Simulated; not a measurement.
Guessed and relaxed cells of Si3N4

A trial structure of Si3N4 was built thus: ordered vacancies on the cation sites of tungsten carbide (P-6m2, No. 187) (occupants of the shared sites, in ratio, Si: 3, vacant: 1). The dimensions are guesses.

start.xyz

```xyz
7
Lattice="5.5111 0.0000 0.0000 -2.7556 4.7728 0.0000 0.0000 0.0000 2.7005" Properties=species:S:1:pos:R:3 pbc="T T T"
Si    4.1334    0.7955    0.0000
Si    2.7556    3.1819    0.0000
Si    1.3778    0.7955    0.0000
N    -1.3778    2.3864    1.3502
N     0.0000    0.0000    1.3502
N     1.3778    2.3864    1.3502
N     2.7556    0.0000    1.3502
```

Method: DFT PBE, scalar-relativistic, plane waves, PAW. Cutoff 420 eV, Gaussian smearing, Γ-centred meshes. Cell and atoms relax first on a coarse mesh and then on a finer one. In between, the cell is made exact in the group found at 0.06 Å. In metals the finer mesh still leaves noise of several meV/atom or more. The steps can't lower the symmetry of their start. No spin polarisation in the relaxation; trial moments died out in a coarse test.

end.xyz

```xyz
7
Lattice="5.4227 0.0000 0.0000 -2.7113 4.6962 0.0000 0.0000 0.0000 2.5256" Properties=species:S:1:pos:R:3 pbc="T T T"
Si    3.9911    0.8265    0.0000
Si    2.7113    3.0432    0.0000
Si    1.4316    0.8265    0.0000
N     3.9524    2.2819    1.2628
N     0.0000    0.0000    1.2628
N     1.4703    2.2819    1.2628
N     2.7113    0.1323    1.2628
```

The symmetry stays P-6m2 (No. 187). The volume per atom shrinks by 9.5 %, from 10.1 to 9.2 Å³. The shortest distance goes from 2.09 Å (Si–N) to 1.93 Å (Si–N). The energy falls by about 0.24 eV/atom (the start's value is from the coarse mesh).

```yaml
Volume_per_atom: 9.19 Å³
Density: 3.62 g/cm³
Energy_over_the_elements: +0.49 eV/atom
Gap_on_the_12×12×14_mesh_of_the_7-atom_cell: 0 eV (a metal)
```

Formation energies are uncorrected and refer to the elements' standard structures at the same level (N₂ as a molecule). The separate elements lie lower, so it is unstable against them.

The last run used Gaussian smearing of 0.10 eV. A structure relaxed within its symmetry needn't be a true minimum. In all, the 3 runs took 4 min on 1 thread of Intel(R) Xeon(R) Platinum 8259CL CPU @ 2.50GHz (Skylake/Cascade Lake), with other jobs on the host. Another cell of Si3N4 relaxed alike, in R3, lies 1.16 eV/atom lower, so this cell isn't the stable form at this level.
